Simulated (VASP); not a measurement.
# AlAs in VASP 6.6.1, single-point calculation

INCAR

```
PREC = Single
NSW = 0
NELM = 73
LASPH = .TRUE.
GGA = PE
LWAVE = .FALSE.
ISMEAR = -1
IBRION = -1
ENCUT = 520
LREAL = .FALSE.
LCHARG = .FALSE.
ISIF = 2
SIGMA = 0.02
NBANDS = 11
EDIFF = 1E-7
```

KPOINTS

```
KPOINTS created by Atomic Simulation Environment
0
Gamma
8 8 8
0 0 0
```

POSCAR

```
Al As
 1.0000000000000000
     0.0000000000000000    2.8389246376776147    2.8389246376776147
     2.8389246376776147    0.0000000000000000    2.8389246376776147
     2.8389246376776147    2.8389246376776147    0.0000000000000000
 Al  As
   1   1
Cartesian
  0.0000000000000000  0.0000000000000000 -0.0000000000000000
  1.4194623188388074  1.4194623188388074  1.4194623188388074
```

The recommended PBE PAW datasets give the neutral cell 8 valence electrons.

Command

```
mpirun -np 1 vasp_std
```

Problem. How does this run end, and what does it give?

Solution. It converged. Results: gap between bands v and c on the k mesh 1.45 eV; least direct gap on the k mesh 1.99 eV; pressure 2.1 GPa. Band v is the last that the valence electrons fill when counted band by band, and c is the next.

OSZICAR

```
N       E                     dE             d eps       ncg     rms          rms(c)
DAV:   1     0.143865947887E+02    0.14387E+02   -0.30013E+03   638   0.546E+02
DAV:   2    -0.860278436513E+01   -0.22989E+02   -0.21704E+02   829   0.879E+01
DAV:   3    -0.959235896379E+01   -0.98957E+00   -0.98796E+00   797   0.182E+01
DAV:   4    -0.960013852092E+01   -0.77796E-02   -0.77790E-02   733   0.198E+00
DAV:   5    -0.960029386643E+01   -0.15535E-03   -0.15534E-03   807   0.266E-01    0.320E+00
DAV:   6    -0.941142280385E+01    0.18887E+00   -0.33593E-01   701   0.209E+00    0.185E+00
DAV:   7    -0.937875706097E+01    0.32666E-01   -0.16633E-01   719   0.160E+00    0.678E-01
DAV:   8    -0.937934582874E+01   -0.58877E-03   -0.11128E-02   704   0.493E-01    0.108E-01
DAV:   9    -0.937945926279E+01   -0.11343E-03   -0.40433E-04   755   0.115E-01    0.608E-02
DAV:  10    -0.937959261040E+01   -0.13335E-03   -0.17818E-04   711   0.713E-02    0.697E-03
DAV:  11    -0.937959641317E+01   -0.38028E-05   -0.20235E-05   757   0.193E-02    0.571E-03
DAV:  12    -0.937959633808E+01    0.75086E-07   -0.20830E-06   736   0.695E-03    0.171E-03
DAV:  13    -0.937959652787E+01   -0.18979E-06   -0.17281E-07   746   0.222E-03    0.148E-03
DAV:  14    -0.937959651751E+01    0.10362E-07   -0.32577E-08   419   0.783E-04
   1 F= -.93795965E+01 E0= -.93795965E+01  d E =-.906029E-11
```

On sound settings PBE gives a gap of 1.45 eV on its mesh and a pressure of 2.1 GPa for the intended cell.

Run time: the VASP run behind this (2 atoms in its input) took 15 s on one MPI rank of Intel Xeon Platinum 8488C. The host was shared, so the time is rough.
